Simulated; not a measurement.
An ordered 4-atom cell of MgZnO2 on the rocksalt lattice (P4/mmm), relaxed with r2SCAN, was run under altered settings. All numbers are computed, without spin polarisation but where a row says otherwise.

```yaml
crystal:
  lattice:
    - [2.99931, 0.00000, 0.00000]
    - [0.00000, 2.99931, 0.00000]
    - [0.00000, 0.00000, 4.23405]
  atoms:
    - { symbol: Mg, position: [0.00000, 0.00000, 0.00000] }
    - { symbol: O, position: [0.00000, 0.00000, 0.50000] }
    - { symbol: Zn, position: [0.50000, 0.50000, 0.50000] }
    - { symbol: O, position: [0.50000, 0.50000, 0.00000] }
```

The base run's other keys:
```yaml
kpoints:
  mp_grid: { grid: [4, 4, 4] }
hamiltonian:
  xc: hse06
scf:
  occupations: { method: fixed }
  n_extra_bands: 5
```

It takes 14 iterations with 727 plane waves at 420 eV and 18 k points, and leaves a mean stress of +0.23 GPa. The gap over this mesh is 3.503 eV. It ran on 4 threads of Arm Neoverse N1, on a shared host.

Outcomes, with energy and stress as changes against the base:

| setting | outcome | ΔF (meV/atom) | Δ mean stress (GPa) | gap on the mesh (eV) | iterations | wall time |
| --- | --- | --- | --- | --- | --- | --- |
| PBE hybrid, exx coeff 0.3, omega 0.3 1/Å | converged | – | -0.9 | 3.598 | 16 | 14 s |
| PBE hybrid, exx coeff 0.75, omega 0.3 1/Å | converged | – | -10.5 | 6.757 | 19 | 15 s |
| PBE hybrid, exx coeff -0.2, omega 0.5 1/Å | refused | – | – | – | – | 0.04 s |
| hamiltonian.dispersion: d4 | converged | -201 | -3.5 | 3.503 | 14 | 13 s |

A dash marks a value that wasn't obtained or can't be compared. Stress is positive in compression. The base took 13 s.

- PBE hybrid, exx coeff 0.3, omega 0.3 1/Å. That is 30 % exact exchange, screened with ω = 0.3 1/Å, against HSE06's 25 % screened at 0.208 1/Å. The mean stress moves by -0.9 GPa and the gap on the mesh by +0.095 eV (to 3.598). Totals of different functionals aren't comparable.
- PBE hybrid, exx coeff 0.75, omega 0.3 1/Å. That is 75 % exact exchange, screened with ω = 0.3 1/Å, against HSE06's 25 % screened at 0.208 1/Å. The mean stress moves by -10.5 GPa and the gap on the mesh by +3.255 eV (to 6.757). Totals of different functionals aren't comparable.
- PBE hybrid, exx coeff -0.2, omega 0.5 1/Å. It is rejected at once. Error: invalid value for `hamiltonian.xc.exx.coeff`: must be finite and in (0, 1]; got -0.2
- hamiltonian.dispersion: d4. The free energy moves by -201 meV an atom, the mean stress by -3.5 GPa and the gap on the mesh by 0.000 eV (to 3.503). A pairwise correction adds to energy, forces and stress and leaves the bands alone.

The program warns that its thresholds are loose for a hybrid's stress.

The meshes of the hybrids are coarse, so their gaps aren't converged to the digits shown.
